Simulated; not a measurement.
Input

```yaml
crystal:
  lattice:
    - [0.0, 2.513155132, 2.513155132]
    - [2.513155132, 0.0, 2.513155132]
    - [2.513155132, 2.513155132, 0.0]
  atoms:
    - { symbol: Cr, position: [0.125, 0.125, 0.125], spin: -2.026 }
    - { symbol: Cr, position: [0.875, 0.875, 0.875], spin: 2.026 }
hamiltonian:
  xc: pbe
  pseudopotentials:
    kind: paw
    paw:
      Cr: "pseudopotentials/Cr.paw"
basis:
  ecutwfc: 420
  fft_grid_basis: typed
kpoints:
  mp_grid: { grid: [17, 17, 17], shift: [0, 0, 0] }
magnetization:
  spin_polarized: true
scf:
  occupations: { method: fermi_dirac, width: 0.05 }
output:
  stress: true
```

Terminal output

```
Engine: dft, x86_64-unknown-linux-gnu
Pseudopotentials: kind: paw
Pseudopotential: Cr, paw, valence charge 14, recommended cutoff 420 eV (normal) 
Functional definition: PBE
  parameter kappa = 0.804
  parameter beta = 0.06672455060314922
  exchange = pbe_x(kappa = kappa, mu = beta*pi^2/3)
  correlation = pbe_c(beta = beta)
Crystal: 2 atoms, lattice volume = 31.746 Å³
Basis set: ecut = 420 eV, 609 PW (Γ)
Bands: 21, of which v1, the nominal top of the filled ones, is band 14 counted from 1 (13 counted from 0)
Symmetry: 24 space group operations
Space group: F-43m (ITA 216), of the structure as read, at distance tolerance 3.2e-5 Å
Magnetic group: BNS 227.130 (UNI 1632), of the structure as read, at distance tolerance 3.2e-5 Å
k-points: 165 of 4913 (time reversal used)
Non-local potential: Cr, projectors of the file, l = 0: 3, l = 1: 2, l = 2: 3, l = 3: 1
PAW form: soft (Blöchl's): semilocal exchange-correlation on the pseudo side does not see the compensation charge
PAW one-centre angular grid: Cr, 590 points (default); XC on 64 Gauss nodes
Initial density: superposition of atomic densities (chi_scale 0.1, normalization cell)
Starting moments: Σ|m| = 4.052 μB on 2 of 2 sites
Starting magnetic order: antiferromagnet; an inversion exchanges its spin sublattices: spin-degenerate at every k-point
Initial wavefunctions: pseudopotential atomic-orbital guess
Functional: x = pbe(κ = 0.804, μ = 0.2195149727645171), c = pbe(β = 0.06672455060314922)
SCF iter   1: F=—  HF=-6753.648915 eV  |F-HF|=—  |Δ(HF+E_count)|=         —  Δρ=9.90e-2 (↑9.90e-2 ↓9.90e-2)  dr2=4.01e0  dr2_m=1.72e0  M=0.000 μB ∫|m|=1.497 μB  β_m=0.30  ethr=3.10e-3  ⟨swp⟩=3.1  Hψ=25724  notcnv=0
Mixer restart at iter 1: flushing history
spin=Collinear: Kerker preconditioning applied to the charge; magnetization (m = ρ↑ − ρ↓) channel mixes plain (no charge-response kernel on spin).
SCF iter   2: F=—  HF=-6751.451756 eV  |F-HF|=—  |Δ(HF+E_count)|=    2.20e0  Δρ=2.77e-2 (↑2.77e-2 ↓2.77e-2)  dr2=7.79e-1  dr2_m=2.06e-3  M=0.000 μB ∫|m|=2.709 μB  β_m=0.34  ethr=3.10e-3  ⟨swp⟩=2.8  Hψ=15174  notcnv=0  defer=372
SCF iter   3: F=—  HF=-6751.210375 eV  |F-HF|=—  |Δ(HF+E_count)|=   2.41e-1  Δρ=3.50e-2 (↑3.50e-2 ↓3.50e-2)  dr2=6.95e-2  dr2_m=3.24e-1  M=-0.000 μB ∫|m|=3.529 μB  β_m=0.54  ethr=2.78e-3  ⟨swp⟩=2.0  Hψ=10498  notcnv=0  defer=372
SCF iter   4: F=—  HF=-6751.350796 eV  |F-HF|=—  |Δ(HF+E_count)|=   1.40e-1  Δρ=2.79e-2 (↑2.79e-2 ↓2.79e-2)  dr2=2.09e-2  dr2_m=2.10e-1  M=0.000 μB ∫|m|=4.044 μB  β_m=0.60  ethr=2.48e-4  ⟨swp⟩=2.0  Hψ=10860  notcnv=0  defer=434
SCF iter   5: F=—  HF=-6751.375774 eV  |F-HF|=—  |Δ(HF+E_count)|=   2.50e-2  Δρ=3.78e-3 (↑3.78e-3 ↓3.78e-3)  dr2=2.57e-3  dr2_m=2.42e-3  M=-0.000 μB ∫|m|=4.195 μB  β_m=0.80  ethr=7.46e-5  ⟨swp⟩=2.3  Hψ=13398  notcnv=0  defer=450
SCF iter   6: F=—  HF=-6751.377053 eV  |F-HF|=—  |Δ(HF+E_count)|=   1.28e-3  Δρ=9.77e-4 (↑9.77e-4 ↓9.72e-4)  dr2=6.78e-4  dr2_m=7.98e-5  M=0.000 μB ∫|m|=4.248 μB  β_m=0.90  ethr=9.19e-6  ⟨swp⟩=2.0  Hψ=11154  notcnv=0  defer=452
SCF iter   7: F=—  HF=-6751.377120 eV  |F-HF|=—  |Δ(HF+E_count)|=   6.70e-5  Δρ=1.29e-3 (↑1.26e-3 ↓1.29e-3)  dr2=1.52e-4  dr2_m=4.46e-4  M=-0.000 μB ∫|m|=4.247 μB  β_m=0.95  ethr=2.42e-6  ⟨swp⟩=2.0  Hψ=8798  notcnv=0  defer=456
SCF iter   8: F=—  HF=-6751.377013 eV  |F-HF|=—  |Δ(HF+E_count)|=   1.07e-4  Δρ=1.64e-4 (↑1.64e-4 ↓1.25e-4)  dr2=5.39e-6  dr2_m=4.50e-6  M=0.000 μB ∫|m|=4.249 μB  β_m=0.97  ethr=5.42e-7  ⟨swp⟩=2.0  Hψ=8939  notcnv=0  defer=456
SCF iter   9: F=—  HF=-6751.377013 eV  |F-HF|=—  |Δ(HF+E_count)|=   7.19e-7  Δρ=1.50e-4 (↑1.50e-4 ↓4.22e-5)  dr2=4.34e-6  dr2_m=2.26e-6  M=-0.000 μB ∫|m|=4.251 μB  β_m=0.82  ethr=1.92e-8  ⟨swp⟩=2.3  Hψ=10409  notcnv=0  defer=456
SCF iter  10: F=—  HF=-6751.377013 eV  |F-HF|=—  |Δ(HF+E_count)|=   1.58e-7  Δρ=8.48e-5 (↑7.39e-5 ↓8.48e-5)  dr2=5.33e-7  dr2_m=1.68e-6  M=-0.000 μB ∫|m|=4.251 μB  β_m=0.85  ethr=1.55e-8  ⟨swp⟩=2.5  Hψ=10088  notcnv=0  defer=456
SCF iter  11: F=—  HF=-6751.377013 eV  |F-HF|=—  |Δ(HF+E_count)|=   2.11e-7  Δρ=1.96e-5 (↑1.96e-5 ↓1.58e-5)  dr2=1.87e-8  dr2_m=8.66e-8  M=-0.000 μB ∫|m|=4.251 μB  β_m=0.92  ethr=1.90e-9  ⟨swp⟩=2.1  Hψ=9182  notcnv=0  defer=456
SCF iter  12: F=—  HF=-6751.377013 eV  |F-HF|=—  |Δ(HF+E_count)|=   2.47e-9  Δρ=3.41e-6 (↑2.06e-6 ↓3.41e-6)  dr2=8.18e-10  dr2_m=2.05e-9  M=0.000 μB ∫|m|=4.250 μB  β_m=0.96  ethr=6.66e-11  ⟨swp⟩=2.1  Hψ=9908  notcnv=0  defer=456
SCF iter  13: F=-6751.377013 eV  HF=-6751.377013 eV  |F-HF|=7.49e-9  |Δ(HF+E_count)|=  8.51e-10  Δρ=2.38e-6 (↑2.24e-6 ↓2.38e-6)  dr2=7.87e-9  dr2_m=1.70e-11  M=-0.000 μB ∫|m|=4.250 μB  ethr=2.92e-12  ⟨swp⟩=1.0  Hψ=17203  notcnv=0
SCF 1 converged in 13 iterations: F = -6751.377013 eV  dr2 = 7.87e-9
SCF converged after 13 iterations
Magnetization: -0.0000 μB (14.0000 up, 14.0000 down)
Absolute magnetization: 4.2504 μB (∫|ρ↑−ρ↓|, with the PAW one-centre terms)
Spin contamination: 1.5440 ħ² per cell (⟨S²⟩ above its minimum at these occupations)
Per-site moments (μB) at R_I (Å): [(-1.875489029134345, 0.8977881775348342), (1.8754923454155308, 0.8977881775348342)]
Free energy (F): -6751.377013 eV
Harris-Foulkes:  -6751.377013 eV  (|F-HF|=7.49e-9)
Internal energy: -6751.365789 eV  (E = F + TS)
E sigma→0 (E₀):  -6751.371401 eV
Entropy (-TS):   -0.011224 eV (-5.612 meV/atom)
Fermi energy:    13.030385 eV
--- Per-component energies (eV) ---
  E_band       = -441.995217
  E_kinetic    = 694.662868
  E_local      = -3373.478653  (includes V_loc(G=0)·N_el)
  E_nonlocal   = 173.748280
  E_hartree    = 1459.134472
  E_xc         = -277.208151
  E_vxc        = -353.433044  (∫ρ·V_xc dr)
  E_paw        = -2403.476878  (= ΣΔE_a)
  E_vpaw       = -501.764089  (= ΣTr[D̂ρ^β])
  E_aug_tail   = 0.000785  (compensation charges beyond the density's cutoff)
  E_ewald      = -3024.748512
  E_smearing   = -0.011224  (= −TS)
  E_closure    = 0.000000  (closes the sum)
  Σ components = -6751.377013   (vs F -6751.377013, Δ=0.00e0)
--- Stress (GPa, compression-positive) ---
       13.151628       0.000000       0.000000
       -0.000000      13.151628      -0.000000
        0.000000      -0.000000      13.151628
  P = ⅓ Tr σ = 13.1516 GPa (131.516 kbar)
```

Timing: the PBE equation of state behind this (2 atoms in its input) took 36 s of wall time on one thread (processor not recorded). The program was a development build.
